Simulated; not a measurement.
**Al₃InSb₄: computed properties**

Theory: DFT PBE, scalar-relativistic, plane waves, PAW.

Cutoff 420 eV; k points 4×4×4 on the computed 8-atom cell (Γ-centred); Gaussian smearing, width 0.02 eV; no spin polarisation.

The structure is relaxed at this level of theory with its symmetry kept, and needn't be the ground state of this composition.

```cif
data_structure
_symmetry_space_group_name_H-M 'P-43m'
_symmetry_Int_Tables_number 215
_cell_length_a 6.3234
_cell_length_b 6.3234
_cell_length_c 6.3234
_cell_angle_alpha 90.000
_cell_angle_beta 90.000
_cell_angle_gamma 90.000
_cell_volume 252.84
loop_
_atom_site_label
_atom_site_type_symbol
_atom_site_symmetry_multiplicity
_atom_site_Wyckoff_symbol
_atom_site_fract_x
_atom_site_fract_y
_atom_site_fract_z
_atom_site_occupancy
Al1 Al 3 c 0.50000 0.50000 0.00000 1
In1 In 1 a 0.00000 0.00000 0.00000 1
Sb1 Sb 4 e 0.74134 0.74134 0.74134 1
```

| Property | Result |
| --- | --- |
| Space group | P-43m (No. 215) |
| Volume per atom | 31.60 Å³ |
| Formation energy from the elements' standard states (uncorrected) | -0.152 eV/atom |
| Kohn–Sham band gap | 0.79 eV |
| Orbital (Löwdin) character of the top 1 eV of the valence band | Sb 5p 72 %, Al 3p 13 %, In 5p 13 % |
| Orbital (Löwdin) character of the lowest 1 eV of the conduction band | Al 3p 26 %, Sb 5p 22 %, Al 3s 17 %, Sb 5s 13 %, In 5s 9 %, unprojected 7 % |
| Bader charge by site (e) | Al (3 in the cell) 1.62, In (1 in the cell) 0.45, Sb (4 in the cell) -1.33 |

Spin-orbit coupling is left out, which matters for the bands of heavy elements.

The cell was found from a structure generator's guess, not taken from experiment. Kohn–Sham gaps at this level usually fall short of measured ones. Löwdin shares on free-atom orbitals overweight diffuse shells in the empty bands.

Wall-clock times with 8 atoms in the input, where recorded: PBE cell relaxation, 14 s; PBE single point, 1.9 min. They ran on one thread of AMD EPYC 9R45 (Zen 5). Launch command: `dft run input.yaml --threads 1 --pin off --max-ram 2560MiB --backend cpu --events-out ev --progress --plain --runs-dir out`. The times give a sense of scale, and aren't a controlled comparison. The hosts were shared, and the program was a development build.
